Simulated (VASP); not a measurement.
# A single sheet of ScHCl: what the settings do to the level below the vacuum, part 4 of 5

Wanted: the error that each setting leaves in the work function or ionisation potential of a single sheet of ScHCl.

VASP 6.6.1, plane waves and PAW; the level of theory is named at each step.

So far, highest filled level below the vacuum (eV): step 2 (the base run) 4.14; step 3 (another mesh, mesh points along a 3, k-mesh 3×3×1) 4.02; step 11 (a lower cutoff, ENCUT 210) 4.13; step 12 (a lower cutoff, ENCUT 280) 4.14.

**13. Another smearing width, SIGMA 0.02**

Level of this step: LDA; plane waves and PAW (Cl, Sc_sv, H) (VASP).

The width trades sharpness at the Fermi level against the mesh needed.

INCAR reads:

```
SYSTEM = ScHCl
PREC = Normal
ENCUT = 350
EDIFF = 1E-06
NELM = 120
ISMEAR = 0
SIGMA = 0.02
LREAL = .FALSE.
ALGO = Normal
GGA = CA
NBANDS = 25
LORBIT = 11
LWAVE = .FALSE.
LCHARG = .FALSE.
KPAR = 4
IDIPOL = 3
LDIPOL = .TRUE.
DIPOL = 0.5 0.5 0.5
LVHAR = .TRUE.
LVACPOTAV = .TRUE.
```

POSCAR reads:

```
ScHCl
1.0
    3.4952533660      0.0000000000      0.0000000000
   -1.7476266830      3.0269782080      0.0000000000
    0.0000000000      0.0000000000     20.7437988004
Cl Sc H
2 2 2
Direct
    0.3333333330      0.6666666670      0.6384461650
    0.3333333330      0.6666666670      0.3615538350
    0.6666666670      0.3333333330      0.5604788170
    0.0000000000      0.0000000000      0.4395211830
    0.0000000000      0.0000000000      0.5360099470
    0.6666666670      0.3333333330      0.4639900530
```

KPOINTS reads:

```
Automatic mesh
0
Gamma
9 9 1
0 0 0
```

PAW data sets: Cl, Sc_sv and H (PBE family, release 64).

Launch:

```bash
$ mpirun -np 4 vasp_std
```

Output:

```text
[... set-up lines as in an earlier step ...]
 entering main loop
       N       E                     dE             d eps       ncg     rms          rms(c)
DAV:   1     0.460041216106E+03    0.46004E+03   -0.15030E+04   736   0.954E+02
DAV:   2     0.279177287734E+02   -0.43212E+03   -0.42637E+03   776   0.455E+02
DAV:   3    -0.339687541409E+02   -0.61886E+02   -0.61235E+02  1032   0.150E+02
DAV:   4    -0.368816045338E+02   -0.29129E+01   -0.29039E+01   904   0.292E+01
[...]
DAV:  23    -0.333696171607E+02   -0.13906E-05   -0.12476E-07   390   0.481E-03    0.123E-03
DAV:  24    -0.333696195169E+02   -0.23562E-05   -0.32658E-07   521   0.480E-03    0.126E-03
DAV:  25    -0.333696196116E+02   -0.94616E-07   -0.77139E-08   390   0.466E-03
 [... a notice as in an earlier step ...]

   1 F= -.33369620E+02 E0= -.33369085E+02  d E =-.106989E-02
```

Elapsed: 21 s, on 4 MPI ranks of AMD EPYC 7R43, shared host; peak memory 0.54 GiB; 80 s of CPU time.

From OUTCAR (step 13):

```text
  Total       -2.9606109     -2.9606109     -2.6778819     -0.0000000      0.0000000      0.0000000
  in kB      -21.6130307    -21.6130307    -19.5490541     -0.0000000      0.0000000      0.0000000
  external PRESSURE =     -20.9250385 kB  Pullay stress =       0.0000000 kB

 POSITION                                       TOTAL-FORCE (eV/Angst)
 -----------------------------------------------------------------------------------
     -0.00000      2.01799     13.24380        -0.000000      0.000000     -0.493003
     -0.00000      2.01799      7.50000         0.000000      0.000000      0.493003
      1.74763      1.00899     11.62646        -0.000000      0.000000      0.182375
      0.00000      0.00000      9.11734        -0.000000      0.000000     -0.182375
      0.00000      0.00000     11.11888         0.000000      0.000000     -0.018140
      1.74763      1.00899      9.62492        -0.000000      0.000000      0.018140
 -----------------------------------------------------------------------------------
    total drift:                                0.000000     -0.000000      0.000187

  FREE ENERGIE OF THE ION-ELECTRON SYSTEM (eV)
  ---------------------------------------------------
  free  energy   TOTEN  =       -33.3696196116 eV

  energy  without entropy=      -33.3685497170  energy(sigma->0) =      -33.36908466

[... 2 parts as in an earlier step ...]

[... 1 further part left out ...]
[key lines of the parts left out:]
E-fermi :  -0.4191
```

Numbers from this step:

- electronic cycles: 25
- free energy (TOTEN): -33.37 eV
- energy at zero smearing: -33.37 eV
- Fermi energy: -0.4191 eV
- dipole moment: 0, 0, 2.00e-6 e·Å
- vacuum levels: 3.72, 3.72 eV
- work functions of the upper and lower face: 4.139, 4.139 eV
- highest filled level below the vacuum: 4.139 eV

Against the base run its depth below the vacuum changes by -0.00 eV and the energy by +0.1 meV an atom.

**14. Another smearing width, SIGMA 0.4**

INCAR: that of step 13 with these lines changed.

```diff
@@ -6,3 +6,3 @@
 ISMEAR = 0
-SIGMA = 0.02
+SIGMA = 0.4
 LREAL = .FALSE.
```

POSCAR is that of step 13.

KPOINTS is that of step 13.

Launch:

```bash
$ mpirun -np 4 vasp_std
```

Output:

```text
[... set-up lines as in an earlier step ...]
 entering main loop
       N       E                     dE             d eps       ncg     rms          rms(c)
DAV:   1     0.459950889380E+03    0.45995E+03   -0.15030E+04   736   0.954E+02
DAV:   2     0.278083088843E+02   -0.43214E+03   -0.42633E+03   776   0.455E+02
DAV:   3    -0.339904960390E+02   -0.61799E+02   -0.60693E+02  1032   0.150E+02
DAV:   4    -0.369052732905E+02   -0.29148E+01   -0.29055E+01   904   0.292E+01
[...]
DAV:  23    -0.334174878827E+02   -0.21185E-05   -0.22905E-07   446   0.418E-03    0.686E-04
DAV:  24    -0.334174892460E+02   -0.13633E-05   -0.11566E-07   472   0.428E-03    0.575E-04
DAV:  25    -0.334174893276E+02   -0.81636E-07   -0.43270E-08   390   0.279E-03
 [... a notice as in an earlier step ...]

   1 F= -.33417489E+02 E0= -.33375188E+02  d E =-.846028E-01
```

Wall time 20 s (4 MPI ranks); peak memory 0.57 GiB; 76 s of CPU time.

From OUTCAR (step 14):

```text
  Total       -3.0589732     -3.0589732     -2.4000421     -0.0000000      0.0000000      0.0000000
  in kB      -22.3310943    -22.3310943    -17.5207700     -0.0000000      0.0000000      0.0000000
  external PRESSURE =     -20.7276529 kB  Pullay stress =       0.0000000 kB

 POSITION                                       TOTAL-FORCE (eV/Angst)
 -----------------------------------------------------------------------------------
     -0.00000      2.01799     13.24380        -0.000000      0.000000     -0.498371
     -0.00000      2.01799      7.50000         0.000000     -0.000000      0.498371
      1.74763      1.00899     11.62646         0.000000      0.000000      0.317865
      0.00000      0.00000      9.11734        -0.000000     -0.000000     -0.317865
      0.00000      0.00000     11.11888        -0.000000      0.000000     -0.039593
      1.74763      1.00899      9.62492         0.000000      0.000000      0.039593
 -----------------------------------------------------------------------------------
    total drift:                                0.000000     -0.000000      0.000186

  FREE ENERGIE OF THE ION-ELECTRON SYSTEM (eV)
  ---------------------------------------------------
  free  energy   TOTEN  =       -33.4174893276 eV

  energy  without entropy=      -33.3328865256  energy(sigma->0) =      -33.37518793

[... 2 parts as in an earlier step ...]

[... 1 further part left out ...]
[key lines of the parts left out:]
E-fermi :  -0.5379
```

This step gave:

* free energy (TOTEN): -33.42 eV
* energy at zero smearing: -33.38 eV
* Fermi energy: -0.5379 eV
* vacuum levels: 3.725, 3.725 eV
* work functions of the upper and lower face: 4.263, 4.263 eV
* highest filled level below the vacuum: 4.263 eV

Against the base run its depth below the vacuum changes by +0.12 eV and the energy by -0.9 meV an atom.

**15. All levels side by side**

Times are for 4 MPI ranks of AMD EPYC 7R43, shared host. The runs compared:

```csv
no.,run,electronic cycles,cutoff used less the lowest (eV),free energy (TOTEN) (eV),highest filled level below the vacuum (eV),time,memory (GiB)
1,base run,25,140,-33.37,4.141,19 s,0.55
2,series over the cutoff,23,0,-33.14,4.131,9.4 s,0.49
3,series over the cutoff,24,70,-33.35,4.141,15 s,0.48
4,series over the smearing,25,140,-33.37,4.139,21 s,0.54
5,series over the smearing,25,140,-33.42,4.263,20 s,0.57
```

**16. Another level, functional PBE, disp none**

This step: PBE; plane waves and PAW (Cl, Sc_sv, H) (VASP 6.6.1).

Beside the numerical settings stands the choice of exchange and correlation.

INCAR: that of step 14 with these lines changed.

```diff
@@ -6,6 +6,6 @@
 ISMEAR = 0
-SIGMA = 0.4
+SIGMA = 0.05
 LREAL = .FALSE.
 ALGO = Normal
-GGA = CA
+GGA = PE
 NBANDS = 25
```

POSCAR is that of step 14.

KPOINTS is that of step 14.

Launch:

```bash
$ mpirun -np 4 vasp_std
```

Output:

```text
[banner, memory and clock lines left out]
running    4 mpi-ranks, on    1 nodes
 distrk:  each k-point on    1 cores,    4 groups
 distr:  one band on    1 cores,    1 groups

 POSCAR found type information on POSCAR ClScH
 POSCAR found :  3 types and       6 ions
 LDA part: xc-table for (Slater+PW92), standard interpolation
 POSCAR, INCAR and KPOINTS ok, starting setup
 FFT: planning ... GRIDC
 FFT: planning ... GRID_SOFT
 FFT: planning ... GRID
 WAVECAR not read
 entering main loop
       N       E                     dE             d eps       ncg     rms          rms(c)
DAV:   1     0.466643306938E+03    0.46664E+03   -0.15032E+04   728   0.954E+02
DAV:   2     0.288590212588E+02   -0.43778E+03   -0.43266E+03   792   0.459E+02
DAV:   3    -0.319613914911E+02   -0.60820E+02   -0.58626E+02  1016   0.151E+02
DAV:   4    -0.346985316227E+02   -0.27371E+01   -0.27295E+01   888   0.288E+01
DAV:   5    -0.347743949183E+02   -0.75863E-01   -0.75728E-01   992   0.517E+00    0.142E+01
DAV:   6    -0.315569413193E+02    0.32175E+01   -0.81119E+00   862   0.270E+01    0.554E+00
DAV:   7    -0.311232991908E+02    0.43364E+00   -0.19525E+00   912   0.979E+00    0.183E+00
DAV:   8    -0.311040584067E+02    0.19241E-01   -0.34362E-01   895   0.537E+00    0.659E-01
DAV:   9    -0.310996158242E+02    0.44426E-02   -0.49374E-02   880   0.206E+00    0.445E-01
DAV:  10    -0.310981862455E+02    0.14296E-02   -0.14711E-02   895   0.123E+00    0.237E-01
DAV:  11    -0.310968170214E+02    0.13692E-02   -0.60697E-03   896   0.679E-01    0.102E-01
DAV:  12    -0.310968639970E+02   -0.46976E-04   -0.95926E-04  1032   0.256E-01    0.526E-02
DAV:  13    -0.310970036836E+02   -0.13969E-03   -0.18049E-04   856   0.126E-01    0.387E-02
DAV:  14    -0.310973717021E+02   -0.36802E-03   -0.67819E-04   816   0.934E-02    0.373E-02
DAV:  15    -0.310975383837E+02   -0.16668E-03   -0.41857E-05   808   0.537E-02    0.144E-02
DAV:  16    -0.310976152417E+02   -0.76858E-04   -0.23217E-05   896   0.284E-02    0.200E-02
DAV:  17    -0.310976672142E+02   -0.51972E-04   -0.14215E-05   607   0.201E-02    0.238E-03
DAV:  18    -0.310976916606E+02   -0.24446E-04   -0.32831E-06   701   0.137E-02    0.270E-03
DAV:  19    -0.310977032756E+02   -0.11615E-04   -0.94000E-07   579   0.920E-03    0.119E-03
DAV:  20    -0.310977180174E+02   -0.14742E-04   -0.34762E-07   543   0.652E-03    0.104E-03
DAV:  21    -0.310977293849E+02   -0.11367E-04   -0.37504E-07   519   0.612E-03    0.965E-04
DAV:  22    -0.310977394844E+02   -0.10100E-04   -0.49518E-07   536   0.542E-03    0.112E-03
DAV:  23    -0.310977409826E+02   -0.14982E-05   -0.13478E-07   522   0.449E-03    0.559E-04
DAV:  24    -0.310977410700E+02   -0.87360E-07   -0.54337E-08   390   0.269E-03
 [... a notice as in an earlier step ...]

   1 F= -.31097741E+02 E0= -.31096389E+02  d E =-.270395E-02
```

It took 24 s on 4 MPI ranks; peak memory 0.61 GiB; 92 s of CPU time.

Parts of OUTCAR (step 16):

```text
   NELECT =      38.0000    total number of electrons

 E-fermi :  -0.0889

 k-point     1 :       0.0000    0.0000    0.0000
  band No.  band energies     occupation
    ...
     14      -4.6974      2.00000
     15      -4.6974      2.00000
     16      -4.6607      2.00000
     17      -4.6607      2.00000
     18      -4.1481      2.00000
     19       0.2672      0.00000
     20       0.2672      0.00000
     21       0.4496      0.00000
     22       0.6752      0.00000
     23       0.6752      0.00000
    ...

  Total        0.1267412      0.1267412     -0.0748811     -0.0000000      0.0000000      0.0000000
  in kB        0.9252354      0.9252354     -0.5466462     -0.0000000      0.0000000      0.0000000
  external PRESSURE =       0.4346082 kB  Pullay stress =       0.0000000 kB

 POSITION                                       TOTAL-FORCE (eV/Angst)
 -----------------------------------------------------------------------------------
     -0.00000      2.01799     13.24380         0.000000      0.000000      0.032217
     -0.00000      2.01799      7.50000         0.000000      0.000000     -0.032217
      1.74763      1.00899     11.62646         0.000000      0.000000      0.025202
      0.00000      0.00000      9.11734         0.000000      0.000000     -0.025202
      0.00000      0.00000     11.11888        -0.000000      0.000000      0.003802
      1.74763      1.00899      9.62492         0.000000      0.000000     -0.003802
 -----------------------------------------------------------------------------------
    total drift:                                0.000001     -0.000000      0.000190

  FREE ENERGIE OF THE ION-ELECTRON SYSTEM (eV)
  ---------------------------------------------------
  free  energy   TOTEN  =       -31.0977410700 eV

  energy  without entropy=      -31.0950371205  energy(sigma->0) =      -31.09638910

 vacuum level on the upper side and lower side of the slab         3.729         3.729

[... 10 parts as in an earlier step ...]

[... 8 further parts left out ...]
```

Numbers from this step:

```
electronic cycles                          : 24
free energy (TOTEN)                        : -31.10 eV
energy at zero smearing                    : -31.10 eV
Fermi energy                               : -0.0889 eV
vacuum levels                              : 3.729, 3.729 eV
work functions of the upper and lower face : 3.818, 3.818 eV
highest filled level below the vacuum      : 3.818 eV
```

Against the base run its depth below the vacuum changes by -0.32 eV.

**17. Another level, functional PBEsol, disp none**

This step: PBEsol; plane waves and PAW (Cl, Sc_sv, H) (VASP 6.6.1).

INCAR: that of step 16 with these lines changed.

```diff
@@ -9,3 +9,3 @@
 ALGO = Normal
-GGA = PE
+GGA = PS
 NBANDS = 25
```

POSCAR is that of step 16.

KPOINTS is that of step 16.

Launch:

```bash
$ mpirun -np 4 vasp_std
```

Output:

```text
[banner, memory and clock lines left out]
running    4 mpi-ranks, on    1 nodes
[...]
[... a notice as in an earlier step ...]

 LDA part: xc-table for (Slater+PW92), standard interpolation
 POSCAR, INCAR and KPOINTS ok, starting setup
[...]
entering main loop
       N       E                     dE             d eps       ncg     rms          rms(c)
DAV:   1     0.464894829963E+03    0.46489E+03   -0.15004E+04   728   0.954E+02
DAV:   2     0.269844301808E+02   -0.43791E+03   -0.43277E+03   792   0.459E+02
DAV:   3    -0.331560459292E+02   -0.60140E+02   -0.57990E+02  1024   0.151E+02
DAV:   4    -0.358522454744E+02   -0.26962E+01   -0.26884E+01   896   0.287E+01
[...]
DAV:  23    -0.322884225714E+02   -0.10922E-05   -0.11522E-07   393   0.455E-03    0.584E-04
DAV:  24    -0.322884243056E+02   -0.17342E-05   -0.13475E-07   521   0.347E-03    0.862E-04
DAV:  25    -0.322884243828E+02   -0.77176E-07   -0.44639E-08   390   0.313E-03
 [... a notice as in an earlier step ...]

   1 F= -.32288424E+02 E0= -.32286690E+02  d E =-.346908E-02
```

The job ended after 22 s (4 MPI ranks; peak memory 0.62 GiB).

OUTCAR, selected parts (step 17):

```text
  Total       -1.6348817     -1.6348817     -1.4173618     -0.0000000      0.0000000      0.0000000
  in kB      -11.9349519    -11.9349519    -10.3470143     -0.0000000      0.0000000      0.0000000
  external PRESSURE =     -11.4056394 kB  Pullay stress =       0.0000000 kB

 POSITION                                       TOTAL-FORCE (eV/Angst)
 -----------------------------------------------------------------------------------
     -0.00000      2.01799     13.24380        -0.000000      0.000000     -0.251813
     -0.00000      2.01799      7.50000         0.000000     -0.000000      0.251813
      1.74763      1.00899     11.62646        -0.000000      0.000000      0.134042
      0.00000      0.00000      9.11734         0.000000      0.000000     -0.134042
      0.00000      0.00000     11.11888         0.000000      0.000000     -0.000016
      1.74763      1.00899      9.62492        -0.000000      0.000000      0.000016
 -----------------------------------------------------------------------------------
    total drift:                                0.000001     -0.000000      0.000187

  FREE ENERGIE OF THE ION-ELECTRON SYSTEM (eV)
  ---------------------------------------------------
  free  energy   TOTEN  =       -32.2884243828 eV

  energy  without entropy=      -32.2849553024  energy(sigma->0) =      -32.28668984

[... 2 parts as in an earlier step ...]

[... 1 further part left out ...]
[key lines of the parts left out:]
E-fermi :  -0.1680
```

The PAW data sets were made with PBE, which is usual practice but a small mismatch for other functionals.

Against the base run its depth below the vacuum changes by -0.27 eV.

**18. Another level, functional RPBE, disp none**

This step: RPBE; plane waves and PAW (Cl, Sc_sv, H) (VASP 6.6.1).

INCAR: that of step 17 with these lines changed.

```diff
@@ -9,3 +9,3 @@
 ALGO = Normal
-GGA = PS
+GGA = RP
 NBANDS = 25
```

POSCAR is that of step 17.

KPOINTS is that of step 17.

Launch:

```bash
$ mpirun -np 4 vasp_std
```

Output:

```text
[... set-up lines as in an earlier step ...]
 entering main loop
       N       E                     dE             d eps       ncg     rms          rms(c)
DAV:   1     0.467548419572E+03    0.46755E+03   -0.15030E+04   728   0.954E+02
DAV:   2     0.310372573207E+02   -0.43651E+03   -0.43120E+03   784   0.460E+02
DAV:   3    -0.306772073194E+02   -0.61714E+02   -0.59480E+02  1024   0.151E+02
DAV:   4    -0.334844606940E+02   -0.28073E+01   -0.27986E+01   904   0.286E+01
[...]
DAV:  21    -0.298498426629E+02   -0.82473E-05   -0.37588E-07   511   0.573E-03    0.107E-03
DAV:  22    -0.298498453580E+02   -0.26951E-05   -0.19746E-07   518   0.458E-03    0.132E-03
DAV:  23    -0.298498456714E+02   -0.31347E-06   -0.62940E-08   393   0.348E-03
 [... a notice as in an earlier step ...]

   1 F= -.29849846E+02 E0= -.29848789E+02  d E =-.211412E-02
```

Run time: 21 s. Hardware: 4 MPI ranks; peak memory 0.61 GiB.

From OUTCAR (step 18):

```text
  Total        1.5695242      1.5695242      1.0027288      0.0000000      0.0000000     -0.0000000
  in kB       11.4578290     11.4578290      7.3201134      0.0000000      0.0000000     -0.0000000
  external PRESSURE =      10.0785905 kB  Pullay stress =       0.0000000 kB

 POSITION                                       TOTAL-FORCE (eV/Angst)
 -----------------------------------------------------------------------------------
     -0.00000      2.01799     13.24380         0.000000      0.000000      0.254718
     -0.00000      2.01799      7.50000        -0.000000      0.000000     -0.254718
      1.74763      1.00899     11.62646         0.000000      0.000000     -0.051697
      0.00000      0.00000      9.11734        -0.000000      0.000000      0.051697
      0.00000      0.00000     11.11888         0.000000      0.000000      0.011321
      1.74763      1.00899      9.62492         0.000000      0.000000     -0.011321
 -----------------------------------------------------------------------------------
    total drift:                                0.000001     -0.000000      0.000191

  FREE ENERGIE OF THE ION-ELECTRON SYSTEM (eV)
  ---------------------------------------------------
  free  energy   TOTEN  =       -29.8498456714 eV

  energy  without entropy=      -29.8477315478  energy(sigma->0) =      -29.84878861

[... 2 parts as in an earlier step ...]

[... 1 further part left out ...]
[key lines of the parts left out:]
E-fermi :   0.0474
```

Against the base run its depth below the vacuum changes by -0.45 eV.

[end of part 4 of 5]

[Lines on the potential files, build, host, timing and source positions are cut from VASP's logs without a mark.]

[Logs are printed without paths, hosts, clocks, repeated set-up lines and the standing remarks that a program may print on its own settings, such as how far it seeks lower states.]

[Hosts, paths, dates, database ids (printed as entryN), source tags and the programs' standing remarks are cut or masked in the printed files.]

[In band tables of VASP the shares of atoms and orbitals are scaled to a sum of 1 inside the atoms' spheres.]

[Runs that stopped without an error message from VASP are left out.]
